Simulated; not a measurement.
# Surface calculation: diamond C (111), 4 layers

The slab is cut from the diamond crystal, which needn't be the stable phase, as relaxed on PAW files (5.70 Å³/atom), with 16 Å of vacuum and a dipole correction:

```yaml
crystal:
  lattice:
    - [2.52553, 0.00000, 0.00000]
    - [-1.26276, 2.18717, 0.00000]
    - [0.00000, 0.00000, 18.57760]
  atoms:
    - { symbol: C, position: [0.16667, 0.33333, 0.43063] }
    - { symbol: C, position: [0.50000, 0.00000, 0.45838] }
    - { symbol: C, position: [0.50000, 0.00000, 0.54162] }
    - { symbol: C, position: [0.83333, 0.66667, 0.56937] }
```

Computed with an electronic-structure code; functional PBE, scalar-relativistic. Settings: a Γ-centred 14×14×1 k mesh, Fermi–Dirac smearing of 0.02 eV, no spin polarisation. Methods: LAPW: all electrons, basis error target 1 meV/atom; PAW: frozen-core files, cutoff 420 eV.

The bulk energy comes from a cell in the slab's orientation on a 14×14×5 mesh. The surface energy is (E(slab) − N·E(bulk))/2A at zero smearing, the mean of both faces; thin slabs carry quantum-size effects.

Real surfaces of this kind reconstruct, which a 1×1 cell forbids.

Task: As cut, the LAPW slab lies 3.828 eV above 4 atoms of bulk. What surface energy is that?

Result: Over two faces of 5.52 Å² it is 346.5 meV/Å², and times 16.02 J/m² per eV/Å² that gives γ = 5.552 J/m².

| method | γ as cut (J/m²) | γ relaxed (J/m²) |
| --- | --- | --- |
| LAPW | 5.552 | -0.574 |
| PAW | 5.550 | -0.574 |

Task: How do the spacings between the planes relax?

Result: From the bottom face up: d12 -100.0 % of 0.516 Å, d23 +181.6 % of 1.547 Å, d34 -100.0 % of 0.516 Å.

Task: Where do the band edges lie?

Result: On the k mesh: gap 1.10 eV, valence top 5.00 eV below the vacuum level.

Task: A field of 0.5 V/Å is applied along the normal, atoms held. What follows?

Result: LAPW finds an induced dipole of 0.0695 e·Å a cell (PAW 0.0695), that is 4.56 Å for 4πα over the area, against 4.36 Å between the outer atoms.

Task: What changes if the vacuum is set to 13 Å?

Result: LAPW then gives: gap 1.10 eV, valence top 5.00 eV below the vacuum level; PAW: gap 1.10 eV, valence top 5.00 eV below the vacuum level.

Task: A 1s core hole is made on one atom of each kind in every 1×1 cell (PAW hole dataset, neutral cell, valence without spin). What does it cost by layer?

Result: layer 1 284.57 eV, layer 2 284.57 eV. Shifts between layers mean more than the absolute values, and a whole layer of holes screens otherwise than one hole.

Run times: 11 timed runs behind this (inputs of 4 to 6 atoms) took 2.1 to 49 s of wall time each (median 22 s), on one thread of Intel Xeon Platinum 8488C (Sapphire Rapids). Launch command: `dft run input.yaml --threads 1 --pin off --max-ram 3584MiB --backend cpu --events-out ev --progress --plain --runs-dir out`. The hosts were shared, so the times are rough. The program was a development build.
